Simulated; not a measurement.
All numbers below come from DFT PBE, scalar-relativistic, plane waves, PAW. Settings: cutoff 420 eV, Γ-centred meshes spaced at most about 0.3 Å⁻¹, and about 0.25 Å⁻¹ or finer for metals (2π included), Gaussian smearing. No spin polarisation.

These are static total energies at zero pressure.

Compare these two cells of ScAlSbP₃, each relaxed at this level.

A.

```cif
data_structure
_symmetry_space_group_name_H-M 'P-6m2'
_symmetry_Int_Tables_number 187
_cell_length_a 5.3018
_cell_length_b 5.3018
_cell_length_c 5.2432
_cell_angle_alpha 90.000
_cell_angle_beta 90.000
_cell_angle_gamma 120.000
_cell_volume 127.63
loop_
_atom_site_label
_atom_site_type_symbol
_atom_site_symmetry_multiplicity
_atom_site_Wyckoff_symbol
_atom_site_fract_x
_atom_site_fract_y
_atom_site_fract_z
_atom_site_occupancy
Sc1 Sc 1 a 0.00000 0.00000 0.00000 1
Al1 Al 1 e 0.66667 0.33333 0.00000 1
Sb1 Sb 1 c 0.33333 0.66667 0.00000 1
P1 P 3 k 0.94566 0.47283 0.50000 1
```

B.

```cif
data_structure
_symmetry_space_group_name_H-M 'P6/mmm'
_symmetry_Int_Tables_number 191
_cell_length_a 5.2659
_cell_length_b 5.2659
_cell_length_c 10.3549
_cell_angle_alpha 90.000
_cell_angle_beta 90.000
_cell_angle_gamma 120.000
_cell_volume 248.67
loop_
_atom_site_label
_atom_site_type_symbol
_atom_site_symmetry_multiplicity
_atom_site_Wyckoff_symbol
_atom_site_fract_x
_atom_site_fract_y
_atom_site_fract_z
_atom_site_occupancy
Sc1 Sc 1 a 0.00000 0.00000 0.00000 1
Sc2 Sc 1 b 0.00000 0.00000 0.50000 1
Al1 Al 2 c 0.66667 0.33333 0.00000 1
Sb1 Sb 2 d 0.66667 0.33333 0.50000 1
P1 P 6 i 0.50000 0.50000 0.80778 1
```

Question: Which is lower in energy, and by how much?

Answer: B is lower, by 58 meV/atom. A has space group P-6m2 (No. 187), 21.3 Å³/atom and no gap on its mesh; B has space group P6/mmm (No. 191), 20.7 Å³/atom and no gap. Counting P or Sb atoms around Al and Sc (for each partner element, those within 1.25 times its shortest distance or 1.15 times the sum of covalent radii, where it is the nearest in units of that sum or under 1.3; the shortest distance is added where it is long for a bond; a slash parts the counts of unlike sites), A has Sc 3, Al 9 and B has Sc 6/12 from 3.3 Å, Al 6. A holds P–P units of three or more atoms (shortest 2.22 Å); B holds Sb–Sb nets (shortest 3.04 Å). Even the lower one lies +0.16 eV/atom against the reference forms of the elements (uncorrected), so neither is stable at this level. In A, around Sc lie 3 Al at 3.06 Å and 3 Sb at 3.06 Å; Al is surrounded by 6 P at 2.92 Å, 3 Sc at 3.06 Å and 3 Sb at 3.06 Å; Sb has 3 Sc at 3.06 Å, 3 Al at 3.06 Å and 6 P at 3.17 Å; around P lie 2 P at 2.22 Å, 2 Al at 2.92 Å, 2 P at 3.08 Å and 2 Sb at 3.17 Å. In B, Sc on its first site has 6 Al at 3.04 Å and 12 P at 3.30 Å; Al has 6 P at 2.50 Å, 3 Sc at 3.04 Å and 3 Al at 3.04 Å; around Sb lie 3 Sc at 3.04 Å, 3 Sb at 3.04 Å and 6 P at 3.53 Å; P is surrounded by 2 Al at 2.50 Å, 4 P at 2.63 Å, 2 Sc at 3.30 Å and 2 Sb at 3.53 Å; 1 more site not described. Both come from invented guesses. The lowest form computed isn't among them: it has space group P4/mmm (No. 123), 20.6 Å³/atom and lies 217 meV/atom below the best shown.

No dispersion correction is applied, so the spacing and binding between layers, chains or molecules are poorly described (P6/mmm), and this can change margins and order among such cells. These runs have no spin–orbit coupling, which can matter for Sb. Cells relaxed within their symmetry can be saddle points. Some candidate types were left out of the draw beforehand, so a known form may be missing.
